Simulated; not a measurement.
A crystal relaxed with r2SCAN has space group Pmm2 (No. 25) and a = 3.371 Å, b = 7.289 Å, c = 5.400 Å.

```json
{"atom": "Sn", "site": "2h", "x": "0.5000", "y": "0.2518", "z": "0.4824"}
{"atom": "Sn", "site": "1a", "x": "0.0000", "y": "0.0000", "z": "0.0109"}
{"atom": "O", "site": "1c", "x": "0.5000", "y": "0.0000", "z": "0.3136"}
{"atom": "O", "site": "2g", "x": "0.0000", "y": "0.2560", "z": "0.1714"}
{"atom": "O", "site": "2g", "x": "0.0000", "y": "0.2626", "z": "0.6780"}
{"atom": "O", "site": "1c", "x": "0.5000", "y": "0.0000", "z": "0.8136"}
{"atom": "Xx", "site": "1b", "x": "0.0000", "y": "0.5000", "z": "0.0126"}
{"atom": "O", "site": "1d", "x": "0.5000", "y": "0.5000", "z": "0.3240"}
{"atom": "O", "site": "1d", "x": "0.5000", "y": "0.5000", "z": "0.8617"}
```

The r2SCAN gap is indirect, 2.52 eV (Z to Γ), below the direct gap of 2.59 eV at Γ. HSE06 gives an indirect gap of 3.50 eV, from Z to Γ; the least direct gap is 3.57 eV at Γ. Meshes: r2SCAN 8×4×6, HSE06 4×2×4. r2SCAN's ε∞ is 5.6, 5.0 and 4.7 along x, y and z.

Problem. Which element is Xx?
A. Zr
B. Hf
C. Ti

Solution. C. Xx is Ti: a 12-atom cell of TiSn3O8 built on tetragonal HfO2 (relaxed group Pmm2) (no longer in that coordination). Sn is surrounded by 6 O at 1.99–2.38 Å; Sn is surrounded by 6 O at 1.99–2.35 Å; O is surrounded by 4 Sn at 2.05–2.35 Å; O is surrounded by 1 Ti at 1.97 Å and 3 Sn at 2.06–2.38 Å; O is surrounded by 2 Sn at 1.99 Å; Ti is surrounded by 6 O at 1.87–2.38 Å; O is surrounded by 2 Sn at 2.00 Å and 2 Ti at 2.38 Å (further sites aren't listed).

No spin polarisation. The prototype was imposed, so other structures may be more stable.

Spin-orbit coupling is left out, which matters wherever the heavy atoms make up the band edges.

The meshes of the hybrids are coarse, so their gaps aren't converged to the digits shown.

For a response run the program warns that the ground state's bands aren't all converged, so ε∞ carries an extra error.

Timing: 7 timed runs behind this (inputs of 12 atoms) took 7.7 s to 1.9 min of wall time each (median 51 s), on one NVIDIA H100 GPU, with 2 threads of AMD EPYC 7R13 (Zen 3). Among them: r2SCAN single point, 7.7 s; r2SCAN relaxation, 27 s; HSE06 single point, 51 s. Each time covers all that its run computed. The hosts were shared, so the times are rough. The program was a development build.
